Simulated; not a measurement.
Level of theory: DFT PBE, scalar-relativistic, plane waves, PAW. All cells share a 420 eV cutoff and Γ-centred k meshes spaced at most about 0.3 Å⁻¹ (about 0.25 or finer for metals, 2π included). No spin polarisation.

Each guess is relaxed in cell and atoms at zero pressure, on a coarse mesh first where it starts far from rest and then on a converged one. The steps can't lower the symmetry of the start, but it can rise. Energies are static (0 K, no zero-point motion).

Two unrelaxed guesses for Bi2O:

A.

```
Bi O
1.0
    -3.81130    3.81130    3.09345
     3.81130   -3.81130    3.09345
     3.81130    3.81130   -3.09345
Bi O
4 2
Direct
  0.66410 0.16410 0.82820
  0.16410 0.33590 0.50000
  0.33590 0.83590 0.17180
  0.83590 0.66410 0.50000
  0.25000 0.25000 0.00000
  0.75000 0.75000 0.00000
```

B.

```
Bi O
1.0
    -2.77521    2.77521    2.46962
     2.77521   -2.77521    2.46962
     2.77521    2.77521   -2.46962
Bi O
2 1
Direct
  0.50000 0.00000 0.50000
  0.00000 0.50000 0.50000
  0.00000 0.00000 0.00000
```

Question: Where do they end, and which end is lower?

Answer: B ends lower, by 222 meV/atom. A: I4/mcm at 30.0 Å³/atom → I4/mcm at 21.8 Å³/atom; B: I4/mmm at 25.4 Å³/atom → I4/mmm at 25.5 Å³/atom. Counting O atoms around Bi (those within 1.25 times the shortest such distance or 1.15 times the sum of covalent radii; the shortest distance is added where it is long for a bond), the end of A has Bi 4 from 2.8 Å and the end of B has Bi 2. End of A. Conventional cell: a = 6.520 Å, c = 6.148 Å. Around Bi lie 4 O at 2.82 Å and 6 Bi at 3.23–3.34 Å; O is surrounded by 8 Bi at 2.82 Å and 2 O at 3.07 Å. End of B. Conventional cell: a = 4.809 Å, c = 6.615 Å. Bi has 2 O at 2.40 Å; around O lie 4 Bi at 2.40 Å.

Ends held by symmetry can be saddle points. Neither end is the lowest form computed: that has space group P3_221 (No. 154) and lies 129 meV/atom below the better end. These runs have no spin–orbit coupling, which can matter for Bi. Some candidate types were left out of the draw beforehand, so a known form may be missing.
